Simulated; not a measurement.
SnSb from its elements: all-electron against pseudopotential results

```
Sn Sb
1.0
     0.00000    3.45461    3.45461
     3.45461    0.00000    3.45461
     3.45461    3.45461    0.00000
Sn Sb
1 1
Cartesian
  0.0000 0.0000 0.0000
  1.7273 1.7273 1.7273
```

The cell comes from a relaxation on PAW files under the same functional, begun from a database entry that needn't be the ground state.

Level of theory: DFT with PBE, scalar-relativistic, in the program; a Γ-centred 10×10×10 k mesh, Fermi–Dirac smearing of 0.05 eV, no spin polarisation. LAPW: all electrons, basis error target 0.5 meV/atom; PAW: frozen-core files, cutoff 420 eV.

The elements are taken as Sb A7, Sn alpha-Sn, each relaxed on PAW files under the same functional and computed by the same method as the compound; zero-point and thermal terms are left out.

Spin–orbit coupling is left out, which matters for the heavy atoms.

Give the formation energy by each method, with the residual pressure at this cell and the LAPW gap.



| method | ΔE(formation) (eV/atom) | P at this cell (GPa) | gap (eV) |
| --- | --- | --- | --- |
| LAPW | 0.179 | 0.02 | 0.00 |
| PAW | 0.179 | 0.01 | – |

Give the LAPW value for one formula unit in kJ/mol.

0.179 eV/atom × 2 atoms × 96.485 kJ/(mol·eV) = 34.5 kJ/mol, at zero temperature and without zero-point motion.

Timing: of two timed runs behind this (inputs of 2 atoms), the shorter took 5.7 s of wall time and the longer 36 s, on one thread of Intel Xeon Platinum 8488C (Sapphire Rapids). Launch command: `dft run input.yaml --threads 1 --pin off --max-ram 2048MiB --backend cpu --events-out ev --progress --plain --runs-dir out`. The hosts were shared, and the program was a development build.
